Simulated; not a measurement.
**TiS2 (CdI2 type) under strain**

TiS2, CdI2 type, relaxed with r2SCAN+rVV10. Space group P-3m1 (No. 164), trigonal; a = 3.411 Å, c = 5.739 Å in the conventional setting, 19.27 Å³ an atom. Ti has 6 S at 2.42 Å; S has 3 Ti at 2.42 Å.

The axes x, y and z are those of this cell:
```yaml
crystal:
  lattice:
    - [3.41060, 0.00000, 0.00000]
    - [-1.70530, 2.95367, 0.00000]
    - [0.00000, 0.00000, 5.73872]
  atoms:
    - { symbol: Ti, position: [0.00000, 0.00000, 0.00000] }
    - { symbol: S, position: [0.33333, 0.66667, 0.24491] }
    - { symbol: S, position: [0.66667, 0.33333, 0.75509] }
```

Unstrained: With HSE06 the valence top lies at Γ and the conduction bottom at L, 0.614 eV higher; the smallest vertical gap, at Γ, is 1.158 eV. Meshes: HSE06 6×6×4. Strains are changes of length per length. After each strain the atoms were relaxed again with r2SCAN+rVV10 within the symmetry that the strain leaves, so tilts or polar shifts that break it weren't tested; points keep the names that they have in the unstrained zone. Spin-unpolarised throughout; all numbers are computed.

Changes of the least gap in eV (an overlap counts as a negative gap):
```
                           strain  volume change (%)  space group   HSE06
biaxial +5.8 % in x and y, z held              +11.9        P-3m1  +0.363
         uniaxial +5.85 % along z               +5.8        P-3m1  +0.027
         uniaxial -2.46 % along x               -2.5         C2/m  -0.346
```

Biaxial +5.8 % in x and y, z held. HSE06: the gap goes from 0.614 to 0.977 eV (+0.363 eV); the edges go from Γ → L to (-0.089, 0.042, 0) → L; with HSE06 the top three valence levels at Γ, grouped 2+1 from the top over 188 meV, become 1+2 over 348 meV.

Uniaxial +5.85 % along z, other directions held. HSE06: the gap goes from 0.614 to 0.641 eV (+0.027 eV); with HSE06 the top three valence levels at Γ, grouped 2+1 from the top over 188 meV, become 2+1 over 601 meV.

Uniaxial -2.46 % along x, other directions held. HSE06: the gap goes from 0.614 to 0.268 eV (-0.346 eV); with HSE06 the top three valence levels at Γ, grouped 2+1 from the top over 188 meV, become 1+1+1 over 437 meV.

Where an edge lies off the special points, it is a point of the mesh or the k point where a search put PBE's edge or least direct gap, reused for the other functionals, whose own edges may lie a little apart.

Coordinates of k points refer to the reciprocal vectors of the primitive cell of the runs.

The meshes of the hybrids are coarse, so their gaps aren't converged to the digits shown.

The splittings at Γ are without spin-orbit coupling, which regroups them where it is of like size or larger.

Cost: 4 timed runs behind this (HSE06 single point; inputs of 3 atoms) took 27 s to 5.1 min of wall time each, on 2 to 4 threads of Intel Xeon Platinum 8559C (Emerald Rapids), where recorded. Some hosts were shared with other jobs. The program was a development build.
